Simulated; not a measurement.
ThSb in the CuPt-type structure

The computed numbers are results of r²SCAN, scalar-relativistic (no spin polarisation) in a plane-wave PAW code at 500 eV, Γ-centred 10×10×10 mesh, 0.05 eV Gaussian smearing. The datasets are the program's generated set soft_2.

```
Th Sb
1.0
     2.25650    1.30279    3.66926
    -2.25650    1.30279    3.66926
     0.00000   -2.60558    3.66926
Th Sb
1 1
Direct
  0.50000 0.50000 0.50000
  0.00000 0.00000 0.00000
```

This is a trial structure: such lanthanide and actinide compounds mostly take the rock-salt structure.

The cell is relaxed to zero pressure at this level.

The cell has space group R-3m (read at 0.01 Å). In it the stress is 0.02, 0.02, 0.14, 0.00, 0.00, 0.00 GPa, so the shape isn't fully relaxed, and the largest force component 0.000 eV/Å. Each change below starts from this cell, without further relaxation. Stress is in GPa, positive in compression, in the order xx, yy, zz, yz, xz, xy; energies are counted from the cell above and are free energies with the smearing's entropy, which match forces and stress in a metal.

**Question.** One atom was moved along a Cartesian axis, and these forces appeared. Which atom, and about how far?
```tsv
atom	Fx (eV/Å)	Fy	Fz
Th1	-1.429	0.000	0.000
Sb2	1.429	0.000	0.000
```

**Answer.** Atom 1 (Th) is moved by 0.20 Å along x; the energy changes by 142.6 meV per cell. Moving the other atom the opposite way is the same thing.

**Question.** A single strain component, atoms carried along, gave the stress 0.24, 0.03, 0.27, -0.10, -1.96, 1.11. Which component, and about how large?

**Answer.** An engineering strain of 3 % in xz; the energy changes by 11.8 meV per cell.

**Question.** All atoms and the cell are disturbed at random:
```
CELL_PARAMETERS angstrom
2.20697 1.28244 3.64256
-2.28103 1.31980 3.67485
-0.00468 -2.63476 3.67025
ATOMIC_POSITIONS crystal
Th 0.50511 0.48319 0.48032
Sb 0.99489 0.01681 0.01968
```
Give the energy change, the stress and the forces.

**Answer.** 250.5 meV per cell; stress 3.50, 0.93, 1.22, -1.10, -1.32, 1.55 GPa.
```
atom  Fx (eV/Å)      Fy      Fz
 Th1     -0.817  -0.597   1.661
 Sb2      0.817   0.597  -1.661
```

No spin–orbit coupling, a notable omission for heavy elements. The cell is a metal with an odd number of electrons, and spin polarisation wasn't tried.

Run times: 4 timed runs behind this (r2SCAN single point; inputs of 2 atoms) took 19 to 37 s of wall time each, on 2 threads (processor not recorded). The program was a development build.
